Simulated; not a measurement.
## Al and Cu on the sites of fcc: ordering energies of Al5Cu3

Theory: DFT PBE, scalar-relativistic, plane waves, PAW. All cells share a 420 eV cutoff and Γ-centred k meshes spaced about 0.3 Å⁻¹ or finer (0.25 for metals, 2π included). No spin polarisation.

Temperature and zero-point effects are left out. Each row is a relaxed arrangement of Al and Cu on shared sites of the fcc type. The column n gives the unlike atoms among the 12 nearest shared sites, averaged over those sites; energies count from the lowest row.

```
row       space group    source  atoms  n (of 12)  V (Å³/atom)  gap on mesh (eV)  ΔE (meV/atom)
  1  P4/mmm (No. 123)  invented      8       6.00        14.27                 0            0.0
  2     Pmmm (No. 47)  invented      8       7.00        14.42                 0           44.1
  3  I4/mmm (No. 139)  invented      8       7.00        14.42                 0              ?
  4  P4/mmm (No. 123)  invented      8       7.00        14.42                 0           40.0
  5  P4/mmm (No. 123)  invented      8       7.00        14.44                 0           34.0
```

The cell of row 3:

Space group I4/mmm (No. 139). a = 5.521 Å, b = 5.521 Å, c = 7.569 Å, α = 90.00°, β = 90.00°, γ = 90.00°
| atom | site | symmetry | x | y | z |
| --- | --- | --- | --- | --- | --- |
| Al | 8f | ..2/m | 0.2500 | 0.2500 | 0.2500 |
| Al | 2a | 4/mmm | 0.0000 | 0.0000 | 0.0000 |
| Cu | 4c | mmm. | 0.0000 | 0.5000 | 0.0000 |
| Cu | 2b | 4/mmm | 0.0000 | 0.0000 | 0.5000 |

**Question.** Estimate the missing energy, and say where the row ranks.

**Answer.** 52.0 meV/atom, above row 2, the highest. The energy rises with n on the whole, though n alone doesn't fix it. Rows 2 and 5 share n and still differ by 10.1 meV/atom, so farther pairs, strain or a change of electronic state count too. Row 3: Al on a site of symmetry 2/m has 6 Al at 2.72–2.76 Å and 6 Cu at 2.72 Å; Al on a site of symmetry 4/mmm has 8 Al at 2.72 Å and 4 Cu at 2.76 Å; Cu on a site of symmetry mmm is surrounded by 10 Al at 2.72–2.76 Å and 2 Cu at 2.76 Å; Cu on a site of symmetry 4/mmm is surrounded by 8 Al at 2.72 Å and 4 Cu at 2.76 Å.

The k mesh leaves some 4 meV/atom of noise in the energy of each metallic cell. The lowest form computed is outside the table: R-3m, 69 meV/atom below the lowest row. Only small cells were tried. Some structure types and database cells were kept out of the candidates from the start, so a known form may be missing.

The apparent rise of energy with unlike neighbours rests on row 1 alone. The other four arrangements share one value of n yet spread widely in energy, so the count has little predictive power here. The direction is also not what simple pair bonding would give: Al and Cu attract each other, through mixing of Al sp with Cu d and sp states, and more unlike contacts should then lower the energy. The likely counterweight is the size mismatch, since Cu is clearly the smaller atom and some orderings let the lattice relax better than others. Row 1 also has the smallest volume, which fits this, but row 5 has the largest and is still second lowest, so volume doesn't settle the order either. Longer-ranged interactions carried by the conduction electrons probably contribute. Row 3 is plausibly the least favourable, while rows 2 and 4 can't be ranked against each other. With R-3m well below them all, none of these arrangements is a ground-state candidate, in keeping with the preference of Al–Cu compounds near this composition for structures not based on fcc.

Cost: 12 of the runs behind this (PBE cell relaxation; inputs of 8 atoms) took 23 s to 4.4 min of wall time each (median 57 s), on one thread of Arm Neoverse V2. Launch command: `dft run input.yaml --threads 1 --pin off --max-ram 2560MiB --backend cpu --events-out ev --progress --plain --runs-dir out`. The hosts were shared with other jobs. The program was a development build.
